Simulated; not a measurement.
Theory: DFT PBE, scalar-relativistic, plane waves, PAW. All cells share a 420 eV cutoff and Γ-centred k meshes spaced at most about 0.3 Å⁻¹ (about 0.25 or finer for metals, 2π included). No spin polarisation.

All energies are static (0 K, no zero-point motion).

Task: Order these relaxed structures of Y₂F₃ by energy, lowest first, with the energy over the lowest of them.
1.

```xyz
10
Lattice="5.5096 0.0000 0.0000 0.0000 5.5096 0.0000 0.0000 0.0000 5.5096" Properties=species:S:1:pos:R:3 pbc="T T T"
Y     4.1322    4.1322    4.1322
Y     4.1322    1.3774    1.3774
Y     1.3774    1.3774    4.1322
Y     1.3774    4.1322    1.3774
F     0.0000    2.7548    2.7548
F     2.7548    2.7548    0.0000
F     0.0000    2.7548    0.0000
F     2.7548    0.0000    2.7548
F     2.7548    0.0000    0.0000
F     0.0000    0.0000    2.7548
```

2.

```xyz
10
Lattice="1.9427 1.1216 13.3063 -1.9427 1.1216 13.3063 0.0000 -2.2432 13.3063" Properties=species:S:1:pos:R:3 pbc="T T T"
Y     0.0000    0.0000   34.6926
Y     0.0000    0.0000    5.2262
Y     0.0000    0.0000   24.8568
Y     0.0000    0.0000   15.0620
F     0.0000    0.0000   22.4388
F     0.0000    0.0000   17.4801
F     0.0000    0.0000   11.4935
F     0.0000    0.0000   37.1086
F     0.0000    0.0000   28.4253
F     0.0000    0.0000    2.8102
```

3.

```xyz
10
Lattice="6.3237 0.0000 0.0000 -3.1618 5.4765 0.0000 0.0000 0.0000 5.5328" Properties=species:S:1:pos:R:3 pbc="T T T"
Y     3.1618    1.8255    1.3832
Y     0.0000    3.6510    4.1496
Y     0.0000    0.0000    1.3832
Y     0.0000    0.0000    4.1496
F     3.1618    0.0000    0.0000
F     1.5809    2.7382    0.0000
F    -1.5809    2.7382    0.0000
F     3.1618    0.0000    2.7664
F     1.5809    2.7382    2.7664
F    -1.5809    2.7382    2.7664
```

Result: 2 (0 meV/atom), 1 (38 meV/atom), 3 (600 meV/atom). Forms: cell 2 R-3m; cell 1 Pn-3m; cell 3 P6_3/mmc. Counting F atoms around Y (those within 1.25 times the shortest such distance or 1.15 times the sum of covalent radii, 1.27 where that leaves under three; the shortest distance is added where it exceeds 1.18 times the sum of covalent radii; a slash parts the counts of unlike sites): cell 2 has Y 4/7; cell 1 has Y 6; cell 3 has Y 6/12 from 3.5 Å. All come from invented guesses. The lowest form computed isn't among them: it has space group P4_2/mcm (No. 132), 16.4 Å³/atom and lies 37 meV/atom below the best shown.

Cells relaxed within their symmetry can be saddle points. Some candidate types were left out of the draw beforehand, so a known form may be missing.
